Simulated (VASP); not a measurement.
# Sn (Fd-3m) in VASP: further runs

The runs below take Sn through relaxation of cell and atoms, with PBEsol.

All numbers are computed with VASP 6.6.1; they aren't measurements. Logs are shortened: lines on timing, memory, paths and dates and some standing lists are left out, and cuts for length are marked.

**1. The structure**

The structure is cubic, space group Fd-3m (No. 227). Conventional cell: a = 6.467 Å, b = 6.467 Å, c = 6.467 Å, α = 90.00°, β = 90.00°, γ = 90.00°. Around Sn (site symmetry -43m) lie 4 Sn at 2.80 Å.

The cell was built by a generator and needn't be a form met in nature.

**2. Relaxation of cell and atoms, PBEsol**

Input file INCAR:

```
SYSTEM = Sn
PREC = Accurate
ENCUT = 600
EDIFF = 1E-6
ISMEAR = 0
SIGMA = 0.03
LREAL = .False.
LASPH = .True.
NELM = 80
ALGO = Normal
ISIF = 3
LWAVE = .False.
LCHARG = .False.
GGA = PS
IBRION = 2
NSW = 90
EDIFFG = -0.01
```

Input file KPOINTS:

```
regular mesh
0
Gamma
  10 10 10
  0 0 0
```

Input file POSCAR:

```
Sn
1.0
    0.0000000000      3.2333428000      3.2333428000
    3.2333428000      0.0000000000      3.2333428000
    3.2333428000      3.2333428000      0.0000000000
Sn
2
Direct
    0.0000000000      0.0000000000      0.0000000000
    0.2500000000      0.2500000000      0.2500000000
```

Potentials or basis: VASP PAW PBE potentials, release 64 (Sn_d).

Run with:

```bash
> cat potpaw_PBE.64/Sn_d/POTCAR > POTCAR
> mpirun -np 1 vasp_std > vasp.out
```

OUTCAR:

```text
SYSTEM = Sn
   PREC = Accurate
   ENCUT = 600
   EDIFF = 1E-6
   ISMEAR = 0
   LREAL = .False.
   LASPH = .True.
   NELM = 80
   ISIF = 3
   GGA = PS
   IBRION = 2
   NSW = 90
   EDIFFG = -0.01

 ion  position               nearest neighbor table
   1  0.000  0.000  0.000-   2 2.80   2 2.80   2 2.80   2 2.80
   2  0.250  0.250  0.250-   1 2.80   1 2.80   1 2.80   1 2.80

  LATTYP: Found a face centered cubic cell.
 ALAT       =     6.4666856000

  Lattice vectors:

 A1 = (   0.0000000000,   3.2333428000,   3.2333428000)
 A2 = (   3.2333428000,   0.0000000000,   3.2333428000)
 A3 = (   3.2333428000,   3.2333428000,   0.0000000000)

Analysis of symmetry for initial positions (statically):
=====================================================================
 Subroutine PRICEL returns:
 Original cell was already a primitive cell.

 Routine SETGRP: Setting up the symmetry group for a
 face centered cubic supercell.

 Subroutine GETGRP returns: Found 48 space group operations
 (whereof 24 operations were pure point group operations)
 out of a pool of 48 trial point group operations.

The static configuration has the point symmetry T_d .
 The point group associated with its full space group is O_h .

Analysis of symmetry for dynamics (positions and initial velocities):
=====================================================================
 Subroutine PRICEL returns:
 Original cell was already a primitive cell.

 Routine SETGRP: Setting up the symmetry group for a
 face centered cubic supercell.

 Subroutine GETGRP returns: Found 48 space group operations
 (whereof 24 operations were pure point group operations)
 out of a pool of 48 trial point group operations.

The dynamic configuration has the point symmetry T_d .
 The point group associated with its full space group is O_h .

 Subroutine INISYM returns: Found 48 space group operations
 (whereof 24 operations are pure point group operations),
 and found     1 'primitive' translations

----------------------------------------------------------------------------------------

                                     Primitive cell

  volume of cell :      67.6060

  direct lattice vectors                    reciprocal lattice vectors
     0.000000000  3.233342800  3.233342800    -0.154638723  0.154638723  0.154638723
     3.233342800  0.000000000  3.233342800     0.154638723 -0.154638723  0.154638723
     3.233342800  3.233342800  0.000000000     0.154638723  0.154638723 -0.154638723

  length of vectors
     4.572637240  4.572637240  4.572637240     0.267842124  0.267842124  0.267842124

  position of ions in fractional coordinates (direct lattice)
     0.000000000  0.000000000  0.000000000
     0.250000000  0.250000000  0.250000000

  ion indices of the primitive-cell ions
   primitive index   ion index
                 1           1
                 2           2

----------------------------------------------------------------------------------------

 KPOINTS: regular mesh

Automatic generation of k-mesh.
 Grid dimensions read from file:
 generate k-points for:   10   10   10

 Generating k-lattice:

  Cartesian coordinates                     Fractional coordinates (reciprocal lattice)
    -0.015463872  0.015463872  0.015463872     0.100000000  0.000000000  0.000000000
     0.015463872 -0.015463872  0.015463872     0.000000000  0.100000000  0.000000000
     0.015463872  0.015463872 -0.015463872     0.000000000  0.000000000  0.100000000

  Length of vectors
     0.026784212  0.026784212  0.026784212

  Shift w.r.t. Gamma in fractional coordinates (k-lattice)
     0.000000000  0.000000000  0.000000000

 Subroutine IBZKPT returns following result:
 ===========================================

 Found     47 irreducible k-points:

 Following reciprocal coordinates:
            Coordinates               Weight
  0.000000  0.000000  0.000000      1.000000
  0.100000  0.000000  0.000000      8.000000
  0.200000  0.000000  0.000000      8.000000
  0.300000  0.000000  0.000000      8.000000
  0.400000  0.000000  0.000000      8.000000
  0.500000  0.000000  0.000000      4.000000
[... 16 lines left out ...]
  0.300000  0.300000  0.000000      6.000000
  0.400000  0.300000  0.000000     24.000000
 [... further k-points ...]
   k-points           NKPTS =     47   k-points in BZ     NKDIM =     47   number of bands    NBANDS=     18
   number of dos      NEDOS =    301   number of ions     NIONS =      2
   total plane-waves  NPLWV =  64000
   dimension x,y,z NGX =    40 NGY =   40 NGZ =   40
   dimension x,y,z NGXF=    80 NGYF=   80 NGZF=   80
   ions per type =               2
   NGX,Y,Z   is equivalent  to a cutoff of  14.54, 14.54, 14.54 a.u.
   NGXF,Y,Z  is equivalent  to a cutoff of  29.09, 29.09, 29.09 a.u.
 SYSTEM =  Sn
   PREC   = accura    normal or accurate (medium, high low for compatibility)
   ISTART =      0    job   : 0-new  1-cont  2-samecut
   ICHARG =      2    charge: 1-file 2-atom 10-const
   ISPIN  =      1    spin polarized calculation?
   LNONCOLLINEAR =      F non collinear calculations
   LSORBIT =      F    spin-orbit coupling
   LASPH  =      T    aspherical Exc in radial PAW
   ENCUT  =  600.0 eV  44.10 Ry    6.64 a.u.   9.13  9.13  9.13*2*pi/ulx,y,z
   NELM   =     80;   NELMIN=  2; NELMDL= -5     # of ELM steps
   EDIFF  = 0.1E-05   stopping-criterion for ELM
   LREAL  =      F    real-space projection
   EDIFFG = -.1E-01   stopping-criterion for IOM
   NSW    =     90    number of steps for IOM
   IBRION =      2    ionic relax: 0-MD 1-quasi-New 2-CG
   NFREE  =      1    steps in history (QN), initial steepest desc. (CG)
   ISIF   =      3    stress and relaxation
   ISYM   =      2    0-nonsym 1-usesym 2-fastsym
   POTIM  = 0.5000    time-step for ionic-motion
   TEBEG  =    0.0;   TEEND  =   0.0 temperature during run
   PSTRESS=    0.0 pullay stress
   NELECT =      28.0000    total number of electrons
   NUPDOWN=      -1.0000    fix difference up-down
   EMIN   =  10.00;   EMAX   =-10.00  energy-range for DOS
   EFERMI =   0.00;   METHOD = LEGACY
   ISMEAR =     0;   SIGMA  =   0.03  broadening in eV -4-tet -1-fermi 0-gaus
   EFERMI_NEDOS =   21; number of points for ismear=-14 and -15
   IALGO  =     38    algorithm
   IMIX   =      4    mixing-type and parameters
     AMIX     =   0.40;   BMIX     =  1.00
     AMIX_MAG =   1.60;   BMIX_MAG =  1.00
  volume/ion in A,a.u.               =      33.80       228.11
  Fermi-wavevector in a.u.,A,eV,Ry     =   1.220298  2.306028 20.260793  1.489126
  Thomas-Fermi vector in A             =   2.355520
   LORBIT       =      0    0 simple, 1 ext, 2 COOP (PROOUT), +10 PAW based schemes
   GGA     = PS    functional components
   LHFCALC =     F    Hartree Fock is set to
   AEXX    =    0.0000 exact exchange contribution
   IVDW    =     0    specifies the selected vdW correction
   LEPSILON=     F    determine dielectric tensor
   LRPA    =     F    only Hartree local field effects (RPA)
 conjugate gradient relaxation of ions
 non-spin polarized calculation
 Gauss-broadening in eV      SIGMA  =   0.03
  energy-cutoff  :      600.00
  volume of cell :       67.61
 maximum number of plane-waves:      2279
 NGX is ok and might be reduce to    40
   NGX = 19   NGY = 19   NGZ = 19

--------------------------------------- Ionic step        1  -------------------------------------------

 number of electron      28.0000005 magnetization

 Free energy of the ion-electron system (eV)
  ---------------------------------------------------
  ext. energy  EPLUGINS =         0.00000000
  ---------------------------------------------------
  free energy    TOTEN  =        -8.45316447 eV

  energy without entropy =       -8.45309432  energy(sigma->0) =       -8.45312940

------------------------ aborting loop because EDIFF is reached ----------------------------------------

  FORCE on cell =-STRESS in cart. coord.  units (eV):
  Direction    XX          YY          ZZ          XY          YZ          ZX
  --------------------------------------------------------------------------------------
  -------------------------------------------------------------------------------------
  Total        0.6209366      0.6209366      0.6209366      0.0000000      0.0000000     -0.0000000
  in kB       14.7154168     14.7154168     14.7154168      0.0000000      0.0000000     -0.0000000
  external PRESSURE =      14.7154168 kB  Pullay stress =       0.0000000 kB
[... 57 lines left out ...]
  energy  without entropy=       -8.4614159658  energy(sigma->0) =       -8.46158200

--------------------------------------- Ionic step        3  -------------------------------------------

 number of electron      28.0000003 magnetization

 Free energy of the ion-electron system (eV)
  ---------------------------------------------------
  ext. energy  EPLUGINS =         0.00000000
  ---------------------------------------------------
  free energy    TOTEN  =        -8.46304511 eV

  energy without entropy =       -8.46283448  energy(sigma->0) =       -8.46293979

 E-fermi :   5.1834     XC(G=0):  -8.9695

 val. band max:        5.1576733668   @ k =   0.1000   0.0000   0.0000
 cond. band min:       5.2192190272   @ k =   0.4000   0.0000   0.0000
 fundamental gap:      0.0615456604
 Fermi energy:         5.1834320150

 k-point     1 :       0.0000    0.0000    0.0000
  band No.  band energies     occupation
      1     -16.2969      2.00000
      2     -16.2969      2.00000
      3     -16.2969      2.00000
      4     -16.2395      2.00000
      5     -16.2395      2.00000
      6     -15.9454      2.00000
[... 10 lines left out ...]
     17       7.4071      0.00000
     18       7.4071      0.00000
[... 466 lines left out ...]
      2     -16.3371      2.00000
      3     -16.2683      2.00000
      4     -16.1559      2.00000
      5     -16.1237      2.00000
      6     -16.0977      2.00000
[... 10 lines left out ...]
     17      10.6081      0.00000
     18      11.1023      0.00000

 [... further k-points ...]

------------------------ aborting loop because EDIFF is reached ----------------------------------------

  FORCE on cell =-STRESS in cart. coord.  units (eV):
  Direction    XX          YY          ZZ          XY          YZ          ZX
  --------------------------------------------------------------------------------------
  -------------------------------------------------------------------------------------
  Total       -0.0019574     -0.0019574     -0.0019574      0.0000000      0.0000000     -0.0000000
  in kB       -0.0449030     -0.0449030     -0.0449030      0.0000000      0.0000000     -0.0000000
  external PRESSURE =      -0.0449030 kB  Pullay stress =       0.0000000 kB
[... 17 lines left out ...]
  FREE ENERGIE OF THE ION-ELECTRON SYSTEM (eV)
  ---------------------------------------------------
  free  energy   TOTEN  =        -8.4630451056 eV

  energy  without entropy=       -8.4628344786  energy(sigma->0) =       -8.46293979

 reached required accuracy - stopping structural energy minimisation
```

Wall time 91 s (1 thread of AMD EPYC 9R45 (Zen 5), shared host); peak memory 0.24 GiB.

Results:

```yaml
Free_energy: -8.4630 eV
Relaxed_volume: 34.92 Å³/atom
Relaxed_cell: a = 4.622 Å, b = 4.622 Å, c = 4.622 Å, α = 60.00°, β = 60.00°, γ = 60.00°
Space_group_after_relaxing_to_0.05_Å: Fd-3m (No. 227)
Energy_gained_by_relaxing: 4.9 meV/atom
Ionic_steps: 3
Pressure_after_relaxing: 0.0 GPa
Band_gap_on_the_k_mesh: none (metal or under the smearing width)
```

Step by step:
```tsv
step	energy change (eV)	largest force (eV/Å)	pressure (GPa)	volume (Å³)
1	0.0000	0.0000	1.47	67.61
2	-0.0086	0.0000	-0.46	70.69
3	-0.0099	0.0000	0.00	69.84
```

Final structure:
```
CELL_PARAMETERS angstrom
0.00000 3.26858 3.26858
3.26858 0.00000 3.26858
3.26858 3.26858 0.00000
ATOMIC_POSITIONS crystal
Sn 0.00000 0.00000 0.00000
Sn 0.25000 0.25000 0.25000
```

Caveat: the PAW data sets were made with another functional, which shifts forces and pressure a little.

[end of part 1 of 2]
